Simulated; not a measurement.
## BaHgI₄ polymorphs, one row open

All numbers below come from an electronic-structure code, DFT PBE, scalar-relativistic, plane waves, PAW. All cells share a 420 eV cutoff and Γ-centred k meshes spaced at most about 0.3 Å⁻¹ (about 0.25 or finer for metals, 2π included). No spin polarisation.

All energies are static (0 K, no zero-point motion). Rows are sorted by volume; energies count from the lowest form computed. Coordination counts I atoms around Ba and Hg (those within 1.25 times the shortest such distance or 1.15 times the sum of covalent radii; a plus sign parts nearer from farther groups).

```
row   form    source  atoms    coordination  V (Å³/atom)  gap on mesh (eV)  ΔE (meV/atom)
  1   Fmmm  invented      6      Ba 6, Hg 2         49.2              1.23             91
  2   P4mm  invented      6  Ba 1+8, Hg 1+4         49.3                 0            171
  3  P-3m1  invented      6      Ba 6, Hg 6         50.0              1.35             61
  4   P2/m  invented      6      Ba 6, Hg 6         50.8              1.29             49
  5   C2/m  invented      6    Ba 4+4, Hg 4         52.4              0.97              ?
  6     P1  invented      6      Ba 6, Hg 3         55.5              2.10              0
```

The cell of row 5:

Space group C2/m (No. 12). a = 8.598 Å, b = 9.115 Å, c = 8.132 Å, α = 90.00°, β = 99.27°, γ = 90.00°
```csv
atom,site,symmetry,x,y,z
Ba,2d,2/m,0.5000,0.0000,0.5000
Hg,2c,2/m,0.0000,0.0000,0.5000
I,8j,1,0.6868,0.7119,0.7282
```

Question: Estimate the missing energy, and say where the row ranks.

Answer: 119 meV/atom, which puts it above row 1 and below row 2. Counting I atoms around Ba and Hg, row 5 has Ba 4+4, Hg 4 and the lowest form (row 6) has Ba 6, Hg 3.

An observed structure of this formula, if there is one, may be missing.

No dispersion correction is applied, so the spacing and binding between layers, chains or molecules are poorly described (P1, P2/m, P-3m1, C2/m), and this can change margins and order among such cells. These runs have no spin–orbit coupling, which can matter for Hg and I. Kohn–Sham gaps at this level usually fall short of measured ones. The missing spin–orbit coupling can work the other way here. Cells relaxed within their symmetry can be saddle points. Some candidate types were left out of the draw beforehand, so a known form may be missing.
